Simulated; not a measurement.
# Self-consistent states of KEuS₂ in the NaFeO2-type structure

Level of theory: PBE+U, U_eff = 6.0 eV (Dudarev form) on Eu f, fully localised double counting, scalar-relativistic datasets, 420 eV, PAW set soft_2, 6×6×3 mesh, Gaussian smearing of 0.05 eV; plane-wave PAW code unnamed.

```xyz
8
Lattice="2.0338 1.1742 7.3834 -2.0338 1.1742 7.3834 0.0000 -4.6968 14.7668" Properties=species:S:1:pos:R:3 pbc="T T T"
K     0.0000    0.0000   11.0751
Eu    0.0000    0.0000    0.0000
S     0.0000    0.0000    5.9074
S     0.0000    0.0000   16.2427
K     0.0000   -2.3484   18.4585
Eu    0.0000   -2.3484    7.3834
S     0.0000   -2.3484   13.2908
S     0.0000   -2.3484   23.6261
```

The cell is an idealised prototype at the compound's measured volume; the real structure may be a distorted variant. The cell shown is twice the primitive one.

Cell and atoms stay fixed, and the cell was started in 11 ways, without spin–orbit coupling. The starts were built for 6 f electrons on Eu, a formal count that the converged states needn't keep. Starting moments of the plain starts: Eu2 6.00; Eu6 -6.00 μB (atoms counted from 1).

Energies count from the lowest free state found. A natural orbital (eigenvector of a shell's occupation matrix) is counted as filled above 0.75 (0.9 in a metal) and as partly filled from 0.35 up to that; ↑ and ↓ are the spin channels.

| state | reached from | ΔE (meV/atom) | gap (eV) | P (GPa) | cell spin moment (μB) | site spin moments (μB) | shell filling | Hubbard energy (eV/cell) | flags |
| --- | --- | --- | --- | --- | --- | --- | --- | --- | --- |
| 1 | random orbitals: random mixtures, one electron fewer (draw 7); random orbitals: pairs of harmonics, high spin (draw 8); random orbitals: random mixtures, high spin (draw 5); 7 more | 0.0 | 0.20 | 2.5 | 0.00 | Eu 6.13, -6.13 | Eu 6↑ 0↓, 6.22 e; Eu 0↑ 6↓, 6.22 e | 1.34 | – |
| 2 | random orbitals: single harmonics, lower spin (4+2 electrons) (draw 4) | 1005.0 | 1.07 | 1.8 | 0.00 | Eu 2.00, -2.00 | Eu 4↑ 2↓, 6.09 e; Eu 2↑ 4↓, 6.10 e | 0.83 | – |

The lowest free state (state 1) has a gap of 0.20 eV. Its natural occupations are Eu2 spin up: 0.20 1.00 1.00 1.00 1.00 1.00 1.00; Eu2 spin down: 0.00 0.00 0.00 0.00 0.01 0.01 0.01; Eu6 spin up: 0.00 0.00 0.00 0.00 0.01 0.01 0.01; Eu6 spin down: 0.20 1.00 1.00 1.00 1.00 1.00 1.00. The Hubbard potential on a natural orbital is U(½ − λ), so on Eu2 an orbital at λ = 1.00 is pushed 4.8 eV below one at λ = 0.20 of the same spin (U × 0.79). The gap is 0.20 eV; it is smaller, since bands have width and a band edge can belong to other orbitals than these.

State 2 lies 1005.0 meV/atom higher, or 8.04 eV per cell. It has a gap of 1.07 eV; natural occupations Eu2 spin up: 0.01 0.01 0.04 1.00 1.00 1.00 1.00; Eu2 spin down: 0.00 0.01 0.01 0.02 0.02 1.00 1.00; Eu6 spin up: 0.00 0.01 0.01 0.02 0.02 1.00 1.00; Eu6 spin down: 0.01 0.01 0.04 1.00 1.00 1.00 1.00. On Eu2, N↑ − N↓ is 1.98 in size in state 2 against 6.14 in state 1: with fewer parallel spins, state 2 lacks part of the exchange energy behind Hund's first rule. With J = 0 the Hubbard energy is (U/2) Σ λ(1 − λ), a penalty on fractional natural occupations. The sums Σ λ(1 − λ) over the cell's shells are 0.45 for state 1 and 0.28 for state 2, which at U/2 = 3.00 eV give 1.34 and 0.83 eV per cell. Of the difference of 8.04 eV per cell, the Hubbard term gives -0.51 eV and all other terms 8.55 eV, so the Hubbard term itself makes little of it, though U shapes both states. The spins of the shells differ too (N↑ − N↓ by up to 4.2 an ion), so the other terms hold Hund's exchange. The other terms are taken on each state's own density, so they aren't the result of a run without U.

Every start opposed the Eu moments, so their parallel order wasn't tried.

Opposed moments on the two ions of this cell turn 4 of the 6 nearest magnetic neighbours at 4.07 Å against each other; some of these neighbours are also nearest neighbours of each other, so no collinear order can turn them all.

In the lowest free state the fixed cell carries a pressure of 2.5 GPa and forces up to 0.32 eV/Å; relaxing would change energies and could change the order of close states.

Other starts might reach a lower state still. Spin–orbit coupling is left out, although for these shells it is strong enough to reorder states. The value of U was drawn from a range and not derived for this compound; another value can change gaps, moments and the order of states. Gaps are Kohn–Sham gaps over the k-mesh alone and may be smaller between its points.

Cost: 11 timed runs behind this (inputs of 8 atoms) took 13 s to 6.2 min of wall time each (median 3.3 min), on 8 threads of Arm Neoverse V1. Launch command: `dft run input.yaml --threads 8 --pin off --max-ram 12288MiB --backend cpu --events-out ev --progress --plain --runs-dir out`. The hosts were shared with other jobs. The program was a development build.
